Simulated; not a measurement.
The calculation used DFT PBE, scalar-relativistic, plane waves, PAW. Settings: cutoff 420 eV, Γ-centred meshes spaced at most about 0.3 Å⁻¹, and about 0.25 Å⁻¹ or finer for metals (2π included), Gaussian smearing. No spin polarisation in the final relaxations.

All energies are static (0 K, no zero-point motion). All come from trial cells, and lower structures may exist.

Question: Order these relaxed structures of PdPtSe4 by energy, lowest first, with the energy over the lowest of them.
A.

```
Pd Pt Se
1.0
     2.82195   -3.67466    0.00000
     2.82195    3.67466    0.00000
    -0.17575    0.00000   11.64052
Pd Pt Se
1 1 4
Cartesian
  2.8219 0.0000 0.0000
  0.0000 0.0000 0.0000
  2.6477 -1.8466 9.9732
  2.6477 1.8466 9.9732
  2.8204 1.8466 1.6673
  2.8204 -1.8466 1.6673
```

B.

```
Pd Pt Se
1.0
     3.79321    0.00000    0.00000
    -1.89660    3.28501    0.00000
     0.00000    0.00000   10.30540
Pd Pt Se
1 1 4
Direct
  0.00000 0.00000 0.00000
  0.00000 0.00000 0.50000
  0.33333 0.66667 0.12470
  0.33333 0.66667 0.62518
  0.66667 0.33333 0.37482
  0.66667 0.33333 0.87530
```

Answer: B (0 meV/atom), A (100 meV/atom). Forms: B P-3m1; A C2/m. Counting Se atoms around Pd and Pt (those within 1.25 times the shortest such distance or 1.15 times the sum of covalent radii): B has Pd 6, Pt 6; A has Pd 4, Pt 4.

Weakly bound directions are ill-defined at this level, which has no dispersion term (P-3m1, C2/m), and this can change margins and order among such cells. Spin–orbit coupling, which can matter for Pt, is left out. Cells relaxed within their symmetry can be saddle points. Some candidate types were left out of the draw beforehand, so a known form may be missing.

Run times: of two of the runs behind this (PBE cell relaxation; inputs of 6 atoms), the shorter took 4.2 min of wall time and the longer 5.9 min, on one thread of Intel Xeon Platinum 8259CL (Skylake/Cascade Lake). Launch command: `dft run input.yaml --threads 1 --pin off --max-ram 2560MiB --backend cpu --events-out ev --progress --plain --runs-dir out`. The hosts were shared with other jobs. The program was a development build.
